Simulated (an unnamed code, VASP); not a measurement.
**CuO: VASP beside the unnamed code**

File INCAR:

```
PREC = Accurate
ENCUT = 520
EDIFF = 1E-6
ISMEAR = -1
SIGMA = 0.03
LREAL = F
LASPH = T
NELM = 60
ALGO = Normal
ISIF = 2
LWAVE = F
LCHARG = F
GGA = PE
NBANDS = 16
```

Contents of KPOINTS:

```
regular mesh
0
Gamma
  7 7 6
```

Contents of POSCAR:

```
CuO
1.0
    2.8363251100      0.0000000000      0.0000000000
   -1.4181625500      2.4563296000      0.0000000000
    0.0000000000      0.0000000000      2.7681127800
Cu O
1 1
Direct
    0.0000000000      0.0000000000      0.0000000000
    0.6666666667      0.3333333333      0.5000000000
```

input.yaml

```yaml
crystal:
  lattice:
    - [2.83632511, 0.0, 0.0]
    - [-1.41816255, 2.4563296, 0.0]
    - [0.0, 0.0, 2.76811278]
  atoms:
    - { symbol: Cu, position: [0.0, 0.0, 0.0] }
    - { symbol: O, position: [0.6666666667, 0.3333333333, 0.5] }
kpoints:
  mp_grid: { grid: [7, 7, 6] }
scf:
  occupations: { method: fermi_dirac, width: 0.03 }
hamiltonian:
  xc: pbe
  pseudopotentials: { kind: all_electron, lapw: { basis_error: 0.002 } }
output:
  forces: true
  stress: true
  eigenvalues: true
```

Measurements of this composition are mostly on another form, of space group No. 15.

Alike in both runs: task single point; functional PBE; k mesh 7 × 7 × 6; occupations fermi-dirac, width 0.03 eV; no spin polarisation.

|  | VASP | unnamed code |
| --- | --- | --- |
| version | VASP 6.6.1 | unnamed code |
| potentials or method | VASP PAW PBE potentials, release 64 (Cu, O) | all-electron LAPW, scalar-relativistic |
| plane-wave cutoff (eV) | 520 | see its input |

|  | VASP | unnamed code | unnamed code less VASP |
| --- | --- | --- | --- |
| gap on the k mesh at the Fermi level (eV) | none | none | - |
| pressure (GPa) | -0.4 | -0.6 | -0.12 |
| largest component of the traceless stress (GPa) | 7.15 | 7.19 | +0.045 |

A gap of «none» marks a metal or a gap that the smearing closes. The unnamed code ran all-electron here, so the differences hold the error of VASP's frozen core and of both bases.

Caveats: the k mesh is coarse (spacing up to 0.38 Å⁻¹), so the values aren't converged; an odd number of electrons without spin polarisation forces a metal; a magnetic or distorted state may lie lower; the run has no spin polarisation; semilocal functionals often make such compounds metallic where correlation or magnetic order opens a gap, which also shifts bond lengths; the k mesh is thin for a metal, which can move the energy by tens of meV per atom (unnamed code).

Run times:

- unnamed code: 20 s of wall time on 1 thread of an AMD EPYC (Zen 3), started by `dft run input.yaml --threads 1 --pin off --max-ram 3072MiB --backend cpu --events-out ev --progress --plain --runs-dir out`.

Each run was timed once on a shared host, so it is rough. A time includes anything else that the run computed. The unnamed code was a development build.
